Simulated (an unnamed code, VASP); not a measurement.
One calculation of PtS, two programs

```
CELL_PARAMETERS angstrom
3.74214 0.00000 0.00000
-1.87107 3.24079 0.00000
0.00000 0.00000 5.56844
ATOMIC_POSITIONS crystal
Pt 0.00000 0.00000 0.00000
Pt 0.00000 0.00000 0.50000
S 0.33333 0.66667 0.75000
S 0.66667 0.33333 0.25000
```

Alike in both runs: functional PBE; k mesh 15 × 15 × 8; occupations gaussian, width 0.1 eV; no spin polarisation.

The unnamed code relaxed the structure, and its values are those at the end. VASP's run is a single point on that final structure, the one shown.

|  | VASP | unnamed code |
| --- | --- | --- |
| version | VASP 6.6.1 | unnamed code |
| potentials or method | VASP PAW PBE potentials, release 64 (Pt, S) | scalar-relativistic, plane waves, PAW |
| plane-wave cutoff (eV) | 520 | 420 |
| valence electrons in the cell | 32 | 48 |

|  | VASP | unnamed code | unnamed code less VASP |
| --- | --- | --- | --- |
| gap on the k mesh at the Fermi level (eV) | none | none | - |
| pressure (GPa) | -0.2 | 0.0 | +0.24 |

A gap of «none» marks a metal or a gap that the smearing closes. The functional is the same, so the differences come from potentials, cutoffs and numerics. The two sets of potentials don't hold the same shells in valence.

The runs have no spin-orbit coupling, so splittings on Pt are missing.

Cost of the runs:

|  | unnamed code | VASP |
| --- | --- | --- |
| wall time | 67 s | not given |
| run on | 1 thread | 1 core |
| processor | Arm Neoverse V1 | Intel Xeon Platinum 8488C (Sapphire Rapids) |
| launch command | `dft run input.yaml --threads 1 --pin off --max-ram 2048MiB --backend cpu --events-out ev --progress --plain --runs-dir out` | `mpirun -np 1 vasp_std > vasp.out` |

Each time is that of a single run on a shared host, so it is rough. The unnamed code's time covers its whole relaxation, of 5 steps. The unnamed code was a development build. These times show the scale of the cost.
